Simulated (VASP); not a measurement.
**Li2S in VASP: one cell, several levels of theory**

Aim: gap, levels, forces and stress of antifluorite Li2S at fixed geometry. Runs: PBE, r2SCAN.

Code: VASP 6.6.1. PAW datasets, plane waves. (Simulation; spin polarisation is off.)

## 1. The cell

The cell comes from an earlier relaxation with r2SCAN in another program.

Space group Fm-3m (No. 225), cubic; a = 5.691 Å in the conventional setting, 15.36 Å³ an atom. Near S stand 8 Li at 2.46 Å; near Li stand 4 S at 2.46 Å.

The structure in full:

```cif
data_structure
_symmetry_space_group_name_H-M 'P 1'
_symmetry_Int_Tables_number 1
_cell_length_a 4.0239
_cell_length_b 4.0239
_cell_length_c 4.0239
_cell_angle_alpha 60.000
_cell_angle_beta 60.000
_cell_angle_gamma 60.000
_cell_volume 46.07
loop_
_atom_site_label
_atom_site_type_symbol
_atom_site_fract_x
_atom_site_fract_y
_atom_site_fract_z
_atom_site_occupancy
S1 S 0.00000 0.00000 0.00000 1
Li1 Li 0.25000 0.25000 0.25000 1
Li2 Li 0.75000 0.75000 0.75000 1
```

## 2. PBE

Input file INCAR:

```
ENCUT = 520.000000
SIGMA = 0.020000
EDIFF = 1.00e-07
GGA = PE
PREC = Accurate
IBRION = -1
ISIF = 2
ISMEAR = -1
NBANDS = 13
NELM = 120
NSW = 0
LASPH = .TRUE.
LCHARG = .TRUE.
LELF = .TRUE.
LWAVE = .FALSE.
LREAL = .FALSE.
```

Input file KPOINTS:

```
KPOINTS created by Atomic Simulation Environment
0
Gamma
8 8 8
0 0 0
```

Input file KPOINTS_OPT:

```
special points
7
Reciprocal
0.0000000000 0.0000000000 0.0000000000 1
0.5000000000 0.0000000000 0.5000000000 1
0.6250000000 0.2500000000 0.6250000000 1
0.3750000000 0.3750000000 0.7500000000 1
0.5000000000 0.5000000000 0.5000000000 1
0.5000000000 0.2500000000 0.7500000000 1
0.0000000000 0.5000000000 0.5000000000 1
```

Input file POSCAR:

```
S  Li
 1.0000000000000000
     0.0000000000000000    2.8452942153806053    2.8452942153806053
     2.8452942153806053    0.0000000000000000    2.8452942153806053
     2.8452942153806053    2.8452942153806053    0.0000000000000000
 S   Li
   1   2
Cartesian
 -0.0000000000000000  0.0000000000000000  0.0000000000000000
  1.4226471076903027  1.4226471076903027  1.4226471076903027
  4.2679413230709082  4.2679413230709082  4.2679413230709082
```

The run uses the recommended PBE PAW datasets (12 valence electrons a neutral cell).

Command:

```console
mpirun -np 1 vasp_std
```

Printed to the terminal (iteration lines stand in OSZICAR):

```text
POSCAR found type information on POSCAR S Li
 POSCAR found :  2 types and       3 ions
 LDA part: xc-table for (Slater+PW92), standard interpolation
 POSCAR, INCAR and KPOINTS ok, starting setup
 FFT: planning ... GRIDC
 FFT: planning ... GRID_SOFT
 FFT: planning ... GRID
 WAVECAR not read
 entering main loop
 Start KPOINTS_OPT (optional k-point list driver)
k-point batch [1-7\7]
```

OSZICAR:

```text
N       E                     dE             d eps       ncg     rms          rms(c)
DAV:   1     0.485297358353E+02    0.48530E+02   -0.53040E+03   754   0.892E+02
DAV:   2    -0.464209604803E+01   -0.53172E+02   -0.50621E+02   945   0.196E+02
DAV:   3    -0.121340201057E+02   -0.74919E+01   -0.74392E+01  1434   0.482E+01
DAV:   4    -0.122946138519E+02   -0.16059E+00   -0.16048E+00   975   0.101E+01
DAV:   5    -0.122987988733E+02   -0.41850E-02   -0.41850E-02  1201   0.124E+00    0.388E+00
DAV:   6    -0.120005209529E+02    0.29828E+00   -0.50424E-01   903   0.283E+00    0.291E+00
DAV:   7    -0.119848676038E+02    0.15653E-01   -0.13666E-01  1062   0.165E+00    0.181E+00
DAV:   8    -0.119960242515E+02   -0.11157E-01   -0.29374E-02   957   0.930E-01    0.788E-01
DAV:   9    -0.119954630971E+02    0.56115E-03   -0.98638E-04  1029   0.187E-01    0.489E-01
DAV:  10    -0.119956270346E+02   -0.16394E-03   -0.15242E-03   834   0.194E-01    0.288E-01
DAV:  11    -0.119956126474E+02    0.14387E-04   -0.96333E-05  1109   0.661E-02    0.103E-01
DAV:  12    -0.119956152215E+02   -0.25741E-05   -0.25952E-06   954   0.126E-02    0.775E-02
DAV:  13    -0.119956179139E+02   -0.26924E-05   -0.11362E-05   937   0.173E-02    0.319E-03
DAV:  14    -0.119956179168E+02   -0.28829E-08   -0.70067E-07   998   0.665E-03
   1 F= -.11995618E+02 E0= -.11995618E+02  d E =-.174536E-10
       N       E                     dE             ncg
DAV:   1    -0.396859932182E+03   -0.33619E+04      182
DAV:   2    -0.761328849587E+03   -0.36447E+03      207
DAV:   3    -0.814671114857E+03   -0.53342E+02      364
DAV:   4    -0.815727524892E+03   -0.10564E+01      225
DAV:   5    -0.815761732240E+03   -0.34207E-01      293
DAV:   6    -0.815761998683E+03   -0.26644E-03      241
DAV:   7    -0.815762008419E+03   -0.97361E-05      309
DAV:   8    -0.815762008454E+03   -0.35625E-07      236
```

The lines after F= are the extra pass for the points of KPOINTS_OPT, at fixed density; their E is not a total energy.

From OUTCAR:

```text
k-points           NKPTS =     29   k-points in BZ     NKDIM =     29   number of bands    NBANDS=     13

   NELECT =      12.0000    total number of electrons

   dimension x,y,z NGX =    30 NGY =   30 NGZ =   30
   dimension x,y,z NGXF=    60 NGYF=   60 NGZF=   60

  energy-cutoff  :      520.00
  volume of cell :       46.07
      direct lattice vectors                 reciprocal lattice vectors
     0.000000000  2.845294215  2.845294215    -0.175728751  0.175728751  0.175728751
     2.845294215  0.000000000  2.845294215     0.175728751 -0.175728751  0.175728751
     2.845294215  2.845294215  0.000000000     0.175728751  0.175728751 -0.175728751

 k-points in reciprocal lattice and weights: KPOINTS created by Atomic Simulation Env
   0.00000000  0.00000000  0.00000000       0.002
   0.12500000  0.00000000  0.00000000       0.016
   0.25000000  0.00000000  0.00000000       0.016
   0.37500000  0.00000000  0.00000000       0.016
   0.50000000  0.00000000  0.00000000       0.008
   0.12500000  0.12500000  0.00000000       0.012
   0.25000000  0.12500000  0.00000000       0.047
   0.37500000  0.12500000  0.00000000       0.047
[... 21 more k-points ...]

 E-fermi :   1.8793

 k-point     1 :       0.0000    0.0000    0.0000
  band No.  band energies     occupation
      1     -42.6847      2.00000
      2     -42.6414      2.00000
      3      -9.5445      2.00000
      4       1.4886      2.00000
      5       1.4886      2.00000
      6       1.4886      2.00000
      7       5.7844      0.00000
      8       7.7199      0.00000
      9       7.7199      0.00000
     10       7.7199      0.00000
     11      12.6781      0.00000
     12      12.6781      0.00000
     13      13.9349      0.00000

 k-point     2 :       0.1250    0.0000    0.0000
  band No.  band energies     occupation
      1     -42.6830      2.00000
      2     -42.6429      2.00000
      3      -9.4876      2.00000
      4       0.8912      2.00000
      5       1.4003      2.00000
      6       1.4003      2.00000
      7       6.2150      0.00000
      8       7.9562      0.00000
      9       7.9563      0.00000
     10       8.0739      0.00000
     11      11.7154      0.00000
     12      11.7154      0.00000
     13      14.0828      0.00000

 k-point     3 :       0.2500    0.0000    0.0000
  band No.  band energies     occupation
      1     -42.6779      2.00000
      2     -42.6473      2.00000
      3      -9.3416      2.00000
      4      -0.2023      2.00000
      5       1.2091      2.00000
      6       1.2091      2.00000
      7       6.8833      0.00000
      8       8.2823      0.00000
      9       8.2823      0.00000
     10       8.9232      0.00000
     11      11.3474      0.00000
     12      11.3474      0.00000
     13      14.5258      0.00000

 k-point     4 :       0.3750    0.0000    0.0000
  band No.  band energies     occupation
      1     -42.6706      2.00000
      2     -42.6540      2.00000
      3      -9.1810      2.00000
      4      -1.0711      2.00000
      5       1.0422      2.00000
      6       1.0422      2.00000
      7       7.4050      0.00000
      8       8.1821      0.00000
      9       8.1821      0.00000
     10       9.6560      0.00000
     11      12.4236      0.00000
     12      12.4236      0.00000
     13      15.0823      0.00000

 k-point     5 :       0.5000    0.0000    0.0000
  band No.  band energies     occupation
      1     -42.6622      2.00000
      2     -42.6621      2.00000
      3      -9.1094      2.00000
      4      -1.3956      2.00000
      5       0.9787      2.00000
      6       0.9787      2.00000
      7       7.6202      0.00000
      8       8.0657      0.00000
      9       8.0657      0.00000
     10       9.9212      0.00000
     11      14.3169      0.00000
     12      14.3170      0.00000
     13      14.5460      0.00000

 k-point     6 :       0.1250    0.1250    0.0000
  band No.  band energies     occupation
      1     -42.6824      2.00000
      2     -42.6434      2.00000
      3      -9.4689      2.00000
      4       0.9989      2.00000
      5       1.2181      2.00000
      6       1.2181      2.00000
      7       6.3273      0.00000
      8       7.8417      0.00000
      9       8.2215      0.00000
     10       8.2215      0.00000
     11      10.7495      0.00000
     12      12.9301      0.00000
     13      14.4766      0.00000

[... the tables of k-points 7 to 29 left out ...]

  Total        0.0680146      0.0680146      0.0680146      0.0000000      0.0000000      0.0000000
  in kB        2.3653830      2.3653830      2.3653830      0.0000000      0.0000000      0.0000000
  external PRESSURE =       2.3653830 kB  Pullay stress =       0.0000000 kB

 POSITION                                       TOTAL-FORCE (eV/Angst)
 -----------------------------------------------------------------------------------
      0.00000      0.00000      0.00000        -0.000000     -0.000000      0.000000
      1.42265      1.42265      1.42265        -0.000000     -0.000000     -0.000000
      4.26794      4.26794      4.26794         0.000000      0.000000      0.000000
 -----------------------------------------------------------------------------------
    total drift:                                0.000000     -0.000000      0.000000

  FREE ENERGIE OF THE ION-ELECTRON SYSTEM (eV)
  ---------------------------------------------------
  free  energy   TOTEN  =       -11.9956179168 eV

  energy  without entropy=      -11.9956179168  energy(sigma->0) =      -11.99561792
```

It took 24 s on 1 MPI rank of Intel Xeon Platinum 8488C, shared host; peak memory 0.17 GiB.

The levels at the points of KPOINTS_OPT are read from vasprun.xml.

Levels at the named points, in eV from the top of band v (v: the last filled band by count, c: the next):

| point | v−1 | v | c | c+1 |
| --- | --- | --- | --- | --- |
| Γ | 0.00 | 0.00 | 4.30 | 6.23 |
| X | -1.43 | -1.43 | 3.39 | 7.11 |
| U | -1.97 | -1.15 | 4.59 | 8.06 |
| K | -1.97 | -1.15 | 4.59 | 8.06 |
| L | -0.51 | -0.51 | 6.13 | 6.58 |
| W | -1.83 | -1.77 | 5.48 | 7.30 |

The PBE gap is 3.39 eV and indirect (Γ to X), with 4.30 eV as the least direct one. Pressure: 0.24 GPa; the forces vanish within 0.01 eV/Å.

The maps below are laid out on this run's own conventional cell (a, b, c = 5.691, 5.691, 5.691 Å).

Density in a lattice plane of the grid's cell (edges 5.69 and 5.69 Å, at 0.250 of the third edge), which holds Li.

Values in e/Å³, 12 rows by 12 columns:
```
0.12 0.11 0.07 0.06 0.07 0.11 0.12 0.11 0.07 0.06 0.07 0.11
0.08 0.07 0.23 1.53 0.23 0.07 0.08 0.07 0.23 1.53 0.23 0.07
0.06 0.06 1.53 9.25 1.53 0.06 0.06 0.06 1.53 9.25 1.53 0.06
0.08 0.07 0.23 1.53 0.23 0.07 0.08 0.07 0.23 1.53 0.23 0.07
0.12 0.11 0.07 0.06 0.07 0.11 0.12 0.11 0.07 0.06 0.07 0.11
0.15 0.12 0.08 0.06 0.08 0.12 0.15 0.12 0.08 0.06 0.08 0.12
0.12 0.11 0.07 0.06 0.07 0.11 0.12 0.11 0.07 0.06 0.07 0.11
0.08 0.07 0.23 1.53 0.23 0.07 0.08 0.07 0.23 1.53 0.23 0.07
0.06 0.06 1.53 9.25 1.53 0.06 0.06 0.06 1.53 9.25 1.53 0.06
0.08 0.07 0.23 1.53 0.23 0.07 0.08 0.07 0.23 1.53 0.23 0.07
0.12 0.11 0.07 0.06 0.07 0.11 0.12 0.11 0.07 0.06 0.07 0.11
0.15 0.12 0.08 0.06 0.08 0.12 0.15 0.12 0.08 0.06 0.08 0.12
```
Columns run along the first of these edges and rows up along the second, over one cell in 12 and 12 even steps from the bottom left corner. Atoms in the plane (fractional): Li at (0.25, 0.25), Li at (0.75, 0.75), Li at (0.25, 0.75), Li at (0.75, 0.25).

ELF in the same plane.

Values, 12 rows by 12 columns:
```
0.61 0.50 0.12 0.03 0.12 0.50 0.61 0.50 0.12 0.03 0.12 0.50
0.28 0.12 0.06 0.48 0.05 0.12 0.29 0.12 0.06 0.49 0.05 0.12
0.09 0.03 0.49 0.92 0.48 0.03 0.09 0.03 0.48 0.92 0.49 0.03
0.28 0.12 0.05 0.49 0.06 0.12 0.29 0.12 0.05 0.48 0.06 0.12
0.61 0.50 0.12 0.03 0.12 0.50 0.61 0.50 0.12 0.03 0.12 0.50
0.68 0.61 0.28 0.09 0.28 0.61 0.68 0.61 0.29 0.09 0.29 0.61
0.61 0.50 0.12 0.03 0.12 0.50 0.61 0.50 0.12 0.03 0.12 0.50
0.29 0.12 0.06 0.49 0.05 0.12 0.28 0.12 0.06 0.48 0.05 0.12
0.09 0.03 0.48 0.92 0.49 0.03 0.09 0.03 0.49 0.92 0.48 0.03
0.29 0.12 0.05 0.48 0.06 0.12 0.28 0.12 0.05 0.49 0.06 0.12
0.61 0.50 0.12 0.03 0.12 0.50 0.61 0.50 0.12 0.03 0.12 0.50
0.68 0.61 0.29 0.09 0.29 0.61 0.68 0.61 0.28 0.09 0.28 0.61
```
Columns run along the first of these edges and rows up along the second, over one cell in 12 and 12 even steps from the bottom left corner. Atoms in the plane (fractional): Li at (0.25, 0.25), Li at (0.75, 0.75), Li at (0.25, 0.75), Li at (0.75, 0.25).

Both are smooth fields of the valence electrons: close to the nuclei they are not physical.

The highest ELF values outside the cores: 0.87 in the shell around S, 0.9 Å from S.

(Part 1 of 2 ends here.)
